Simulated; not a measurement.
**Lattice dynamics at Γ of Zr3SnO8 (cubic fluorite sites, Cmmm)**

Perturbation theory with PBEsol on the PBEsol cell, ground state and force constants on a 4×4×6 mesh. No spin polarisation and no zero-point or thermal motion; the cell was built from a prototype and may be hypothetical.

Space group Cmmm (No. 65), orthorhombic; a = 7.226 Å, b = 10.144 Å, c = 3.559 Å in the conventional setting, 10.87 Å³ an atom. Sn has 8 O at 2.18–2.20 Å; O has 4 Zr at 2.19–2.20 Å; O has 2 Sn at 2.18 Å and 2 Zr at 2.21 Å; Zr has 8 O at 2.19–2.21 Å; O has 3 Zr at 2.19–2.21 Å and 1 Sn at 2.20 Å.

```yaml
crystal:
  lattice:
    - [3.61299, -5.07203, 0.00000]
    - [3.61299, 5.07203, 0.00000]
    - [0.00000, 0.00000, 3.55937]
  atoms:
    - { symbol: Sn, position: [0.00000, 0.00000, 0.00000] }
    - { symbol: O, position: [0.37371, 0.62629, 0.50000] }
    - { symbol: O, position: [0.12441, 0.87559, 0.50000] }
    - { symbol: Zr, position: [0.50000, 0.00000, 0.50000] }
    - { symbol: O, position: [0.87514, 0.62609, 0.00000] }
    - { symbol: O, position: [0.62609, 0.87514, 0.00000] }
    - { symbol: Zr, position: [0.00000, 0.50000, 0.50000] }
    - { symbol: O, position: [0.37391, 0.12486, 0.00000] }
    - { symbol: O, position: [0.12486, 0.37391, 0.00000] }
    - { symbol: Zr, position: [0.50000, 0.50000, 0.00000] }
    - { symbol: O, position: [0.87559, 0.12441, 0.50000] }
    - { symbol: O, position: [0.62629, 0.37371, 0.50000] }
```

Optical modes without the longitudinal term (negative means imaginary):
```json
{"ω (cm⁻¹)": "-259", "degeneracy": "1", "IR intensity, summed over the level ((D/Å)²/amu)": "0.03"}
{"ω (cm⁻¹)": "119", "degeneracy": "1", "IR intensity, summed over the level ((D/Å)²/amu)": "0.77"}
{"ω (cm⁻¹)": "119", "degeneracy": "1", "IR intensity, summed over the level ((D/Å)²/amu)": "1.44"}
{"ω (cm⁻¹)": "120", "degeneracy": "1", "IR intensity, summed over the level ((D/Å)²/amu)": "0.97"}
{"ω (cm⁻¹)": "124", "degeneracy": "1", "IR intensity, summed over the level ((D/Å)²/amu)": "0.00"}
{"ω (cm⁻¹)": "139", "degeneracy": "1", "IR intensity, summed over the level ((D/Å)²/amu)": "0.10"}
{"ω (cm⁻¹)": "143", "degeneracy": "1", "IR intensity, summed over the level ((D/Å)²/amu)": "1.48"}
{"ω (cm⁻¹)": "234", "degeneracy": "1", "IR intensity, summed over the level ((D/Å)²/amu)": "0.20"}
{"ω (cm⁻¹)": "238", "degeneracy": "1", "IR intensity, summed over the level ((D/Å)²/amu)": "0.00"}
{"ω (cm⁻¹)": "245", "degeneracy": "1", "IR intensity, summed over the level ((D/Å)²/amu)": "0.45"}
{"ω (cm⁻¹)": "252", "degeneracy": "1", "IR intensity, summed over the level ((D/Å)²/amu)": "0.00"}
{"ω (cm⁻¹)": "257", "degeneracy": "1", "IR intensity, summed over the level ((D/Å)²/amu)": "111.64"}
{"ω (cm⁻¹)": "262", "degeneracy": "1", "IR intensity, summed over the level ((D/Å)²/amu)": "113.36"}
{"ω (cm⁻¹)": "269", "degeneracy": "1", "IR intensity, summed over the level ((D/Å)²/amu)": "115.06"}
{"ω (cm⁻¹)": "337", "degeneracy": "1", "IR intensity, summed over the level ((D/Å)²/amu)": "1.06"}
{"ω (cm⁻¹)": "394", "degeneracy": "1", "IR intensity, summed over the level ((D/Å)²/amu)": "0.01"}
{"ω (cm⁻¹)": "396", "degeneracy": "1", "IR intensity, summed over the level ((D/Å)²/amu)": "0.00"}
{"ω (cm⁻¹)": "402", "degeneracy": "1", "IR intensity, summed over the level ((D/Å)²/amu)": "0.10"}
{"ω (cm⁻¹)": "403", "degeneracy": "1", "IR intensity, summed over the level ((D/Å)²/amu)": "0.24"}
{"ω (cm⁻¹)": "466", "degeneracy": "1", "IR intensity, summed over the level ((D/Å)²/amu)": "0.00"}
{"ω (cm⁻¹)": "476", "degeneracy": "1", "IR intensity, summed over the level ((D/Å)²/amu)": "0.00"}
{"ω (cm⁻¹)": "483", "degeneracy": "1", "IR intensity, summed over the level ((D/Å)²/amu)": "0.00"}
{"ω (cm⁻¹)": "494", "degeneracy": "1", "IR intensity, summed over the level ((D/Å)²/amu)": "0.03"}
{"ω (cm⁻¹)": "501", "degeneracy": "1", "IR intensity, summed over the level ((D/Å)²/amu)": "0.00"}
{"ω (cm⁻¹)": "508", "degeneracy": "1", "IR intensity, summed over the level ((D/Å)²/amu)": "0.09"}
{"ω (cm⁻¹)": "541", "degeneracy": "1", "IR intensity, summed over the level ((D/Å)²/amu)": "0.22"}
{"ω (cm⁻¹)": "542", "degeneracy": "1", "IR intensity, summed over the level ((D/Å)²/amu)": "0.00"}
{"ω (cm⁻¹)": "542", "degeneracy": "1", "IR intensity, summed over the level ((D/Å)²/amu)": "0.00"}
{"ω (cm⁻¹)": "544", "degeneracy": "1", "IR intensity, summed over the level ((D/Å)²/amu)": "0.00"}
{"ω (cm⁻¹)": "548", "degeneracy": "1", "IR intensity, summed over the level ((D/Å)²/amu)": "0.20"}
{"ω (cm⁻¹)": "552", "degeneracy": "1", "IR intensity, summed over the level ((D/Å)²/amu)": "0.00"}
{"ω (cm⁻¹)": "569", "degeneracy": "1", "IR intensity, summed over the level ((D/Å)²/amu)": "0.00"}
{"ω (cm⁻¹)": "661", "degeneracy": "1", "IR intensity, summed over the level ((D/Å)²/amu)": "0.00"}
```

One optical level at Γ is imaginary (259i cm⁻¹, printed negative): the cell isn't a minimum and would distort. Of the real levels 18 are infrared active, the strongest at 269 cm⁻¹.

The clamped-ion dielectric constant comes out as 5.76, 5.89 and 5.88 along x, y and z. Born charges, averaged over directions: Sn +4.66, O -2.89 to -2.54, Zr +5.72 e. The program notes that the ground state's band table doesn't vouch for all the bands that the response reads.

For comparison, on the r2SCAN cell the mean ε∞ is 5.26 with r2SCAN (ground state on 4×4×6; least gap 2.75 eV in its run on 4×4×8 and the special points).

No spin-orbit coupling is included; it can move band edges with weight on the heavy atoms by tenths of an eV.

Timing: 7 timed runs behind this took 8.4 to 75 s of wall time each (median 14 s), on one NVIDIA H100 GPU, with 2 threads of AMD EPYC 7R13 (Zen 3). For example: PBEsol relaxation (12 atoms), 8.4 s; r2SCAN single point (12 atoms), 14 s; r2SCAN relaxation (12 atoms), 14 s; PBE band structure (12 atoms), 14 s; PBE relaxation (12 atoms), 17 s; PBEsol phonon run, 45 s. The times give a sense of scale, and aren't a controlled comparison. The hosts were shared with other jobs. The program was a development build.
